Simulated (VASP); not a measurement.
Runs of VASP 6.6.1 on SiC. Symmetry: Imm2, No. 44, orthorhombic system. Conventional cell: a = 3.079 Å, b = 3.136 Å, c = 4.354 Å, α = 90.00°, β = 90.00°, γ = 90.00°. Around Si (site symmetry mm2) lie 4 C at 1.89 to 1.91 Å. Around C (site symmetry mm2) lie 4 Si at 1.89 to 1.91 Å. The cell was built by a generator and isn't the measured one.

```tsv
task	level	spin	cell	k mesh	cutoff (eV)	grid for exact exchange (PRECFOCK)	exchange at q = 0	screening parameter	gap on the mesh (eV)	pressure (GPa)	largest force (eV/Å)
band structure	PBE0	off	Imm2, 10.51 Å³/atom	6 × 4 × 6	520	Normal	truncated	-	2.86	-5.3	0.13
band structure	PBE	off	Imm2, 10.51 Å³/atom	8 × 6 × 8	520	-	-	-	1.27	-0.1	0.14
electrostatic potential	PBE	off	Imm2, 10.51 Å³/atom	8 × 6 × 8	520	-	-	-	1.27	-0.1	0.14
band structure	HSE06	off	Imm2, 10.51 Å³/atom	7 × 5 × 7	520	Normal	-	0.2 1/A	(a)	(b)	0.13
band structure	PBE	non-collinear, zero start, SOC	Imm2, 10.51 Å³/atom	8 × 6 × 8	520	-	-	-	-	-0.1	0.14
relaxation of cell and atoms	PBE	off	relaxed	8 × 6 × 8	600	-	-	-	1.28	0.0	-
```

Alike in all rows: potentials or basis VASP PAW PBE potentials, release 64 (Si, C); smearing gaussian 0.02 eV.

**Question.** Estimate the missing entries.

**Answer.** (a) 2.15; (b) -5.2.

Caveats: the PAW data sets were made with another functional, which shifts forces and pressure a little (some runs); the run breaks the cell's symmetry a little (some runs).

A k mesh can miss the band edges.

Time and hardware: 6 timed runs behind this (inputs of 4 atoms) took 9.2 s to 30 min of wall time each (median 42 s), on 4 MPI ranks of AMD EPYC 9R45 (Zen 5). Among them: PBE band structure, 12 s; PBE cell relaxation, 19 s; PBE band structure with spin-orbit coupling, 64 s; PBE0 band structure, 17 min; HSE06 band structure, 30 min. Each time covers all that its run computed. The hosts were shared with other jobs.
